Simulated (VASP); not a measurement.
# AlN: an input that fails (molecular dynamics with a thermostat)

AlN, F-43m (no. 216), 24 atoms in the cell.

INCAR:
```
  ALGO = Normal
  EDIFF = 1E-5
  ENCUT = 400
  GGA = PE
  IBRION = 0
  ISIF = 2
  ISMEAR = 0
  ISYM = 0
  KPAR = 4
  LANGEVIN_GAMMA = 2000 2000
  LASPH = T
  LCHARG = F
  LREAL = Auto
  LWAVE = F
  MDALGO = 3
  NCORE = 2
  NELM = 60
  NELMIN = 4
  NSW = 64
  POTIM = 1.0
  PREC = Normal
  RANDOM_SEED = 755113 0 0
  SIGMA = 0.05
  TEBEG = 300
  TEEND = 300
```

KPOINTS:
```
k-points
0
Monkhorst-Pack
  2 2 2
```

POSCAR:
```
AlN
1.0
    0.0000000000      4.3679871192      4.3679871192
    4.3679871192      0.0000000000      4.3679871192
    6.5519806788      6.5519806788      0.0000000000
Al N
12 12
Direct
    0.0000000000      0.0000000000      0.0000000000
    0.0000000000      0.0000000000      0.3333333333
    0.0000000000      0.0000000000      0.6666666667
    0.0000000000      0.5000000000      0.0000000000
    0.0000000000      0.5000000000      0.3333333333
    0.0000000000      0.5000000000      0.6666666667
    0.5000000000      0.0000000000      0.0000000000
    0.5000000000      0.0000000000      0.3333333333
    0.5000000000      0.0000000000      0.6666666667
    0.5000000000      0.5000000000      0.0000000000
    0.5000000000      0.5000000000      0.3333333333
    0.5000000000      0.5000000000      0.6666666667
    0.1250000000      0.1250000000      0.0833333333
    0.1250000000      0.1250000000      0.4166666667
    0.1250000000      0.1250000000      0.7500000000
    0.1250000000      0.6250000000      0.0833333333
    0.1250000000      0.6250000000      0.4166666667
    0.1250000000      0.6250000000      0.7500000000
    0.6250000000      0.1250000000      0.0833333333
    0.6250000000      0.1250000000      0.4166666667
    0.6250000000      0.1250000000      0.7500000000
    0.6250000000      0.6250000000      0.0833333333
    0.6250000000      0.6250000000      0.4166666667
    0.6250000000      0.6250000000      0.7500000000
```

Commands:
```
cat potpaw_PBE.64/Al/POTCAR potpaw_PBE.64/N/POTCAR > POTCAR
mpirun -np 8 vasp_std > vasp.out
```

VASP stops with:
```
Error: convergence problem! ---->  I REFUSE TO CONTINUE WITH THIS SICK JOB ... BYE!!! <----
```

Cause: friction far too strong.

The VASP run behind this (24 atoms in its input) lasted 11 s of wall time on 8 MPI ranks of Intel Xeon Platinum 8488C (Sapphire Rapids). The host was shared with other jobs.
